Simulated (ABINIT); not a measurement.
A run of ABINIT 10.8.3 (patched build) is set up as follows.

run.abi

```
# Pseudopotentials
pp_dirpath "./"
pseudos "Pt.GGA_PBE-JTH.xml, W.GGA_PBE-JTH.xml"

# Structure
structure "poscar:POSCAR"
natom 3

# Plane-wave basis
ecut 16.0
pawecutdg 32.0
pawxcdev 0

# k points
kptopt 1
ngkpt 8 8 8
nshiftk 1
shiftk 0.0 0.0 0.0

# Exchange and correlation
ixc 11

# Bands and occupations
nband 21
occopt 3
tsmear 0.05 eV

# SCF cycle
nstep 100
tolvrs 1.0e-9

# Output
iomode 3
prtwf 0
prteig 0
prtebands 0
enunit 2
prtden 1
prtvha 1
prtvclmb 1
prtpot 1
```

The input POSCAR:

```
Pt2W
1.0
    0.0000000000      3.0372300000      3.0372300000
    3.0372300000      0.0000000000      3.0372300000
    3.0372300000      3.0372300000      0.0000000000
Pt W
2 1
Direct
    0.2500000000      0.2500000000      0.2500000000  Pt
    0.7500000000      0.7500000000      0.7500000000  Pt
    0.0000000000      0.0000000000      0.0000000000  W
```

Potentials or basis: JTH PAW PBE v2.0.

The run is started by

```sh
$ abinit run.abi > log 2>&1
```

Problem. What does it give for the pressure?

Solution. 0.0 GPa.

Problem. Estimate the band gap on the k mesh.

Solution. None (metal or under the smearing width).

The run has no spin-orbit coupling, so splittings on Pt, W are missing.

Time and hardware: the PBE single point behind this (3 atoms in its input) needed 48 s (wall time) on one thread of Arm Neoverse V1. The host was shared, so the time is rough.
